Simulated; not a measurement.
**CuI: a single-point run**

Wanted: a converged single-point run for CuI, and a check of what comes out. The structure is shown as the input types it. The cell is built on a prototype (CsCl type) and needn't be the phase found in nature.

Program: an electronic-structure code. Level of theory: density functional or hybrid calculation with the settings of its input, plane waves (as first typed). These are calculated values, not measurements.

1 further run of the same task is left out (it didn't finish).

### Step 1. The starting structure

The structure is cubic, space group Pm-3m (No. 221). Conventional cell: a = 3.661 Å, b = 3.661 Å, c = 3.661 Å, α = 90.00°, β = 90.00°, γ = 90.00°. Around Cu (site symmetry m-3m) lie 8 I at 3.17 Å. Around I (site symmetry m-3m) lie 8 Cu at 3.17 Å.

Structure file:

```cif
data_structure
_symmetry_space_group_name_H-M 'Pm-3m'
_symmetry_Int_Tables_number 221
_cell_length_a 3.6614
_cell_length_b 3.6614
_cell_length_c 3.6614
_cell_angle_alpha 90.000
_cell_angle_beta 90.000
_cell_angle_gamma 90.000
_cell_volume 49.08
loop_
_atom_site_label
_atom_site_type_symbol
_atom_site_symmetry_multiplicity
_atom_site_Wyckoff_symbol
_atom_site_fract_x
_atom_site_fract_y
_atom_site_fract_z
_atom_site_occupancy
Cu1 Cu 1 a 0.00000 0.00000 0.00000 1
I1 I 1 b 0.50000 0.50000 0.50000 1
```

### Step 2. The calculation

Contents of input.yaml:

```yaml
crystal:
  lattice:
    - [3.6613896554, 0.0, 0.0]
    - [0.0, 3.6613896554, 0.0]
    - [0.0, 0.0, 3.6613896554]
  atoms:
    - { symbol: Cu, position: [0.0, 0.0, 0.0] }
    - { symbol: I, position: [0.5, 0.5, 0.5] }
kpoints:
  mp_grid: { grid: [6, 6, 6] }
hamiltonian:
  xc: pbe
scf:
  occupations: { method: gaussian, width: 1.5 }
  n_extra_bands: 4
output:
  forces: true
  stress: true
  eigenvalues: true
```

Command:

```sh
dft run input.yaml --threads 4 --pin off --max-ram 3686MiB --backend cpu --events-out ev --progress --plain --runs-dir out
```

Q: Will this input give a usable result? If not, why, and what should change?

This run ends as converged. That alone doesn't make the input a sound one.

The suspect setting: scf.occupations.method is gaussian; scf.occupations.width is 1.5. The width is far wider than usual, so occupations near the Fermi level are blurred and the entropy term grows.

To check: set scf.occupations.method to fermi_dirac and scf.occupations.width to 0.02.

Time and hardware: two timed runs behind this (inputs of 2 atoms) took 1.6 s of wall time each, on 4 threads (processor not recorded). Of these: PBE single point, 1.6 s. The program was a development build.
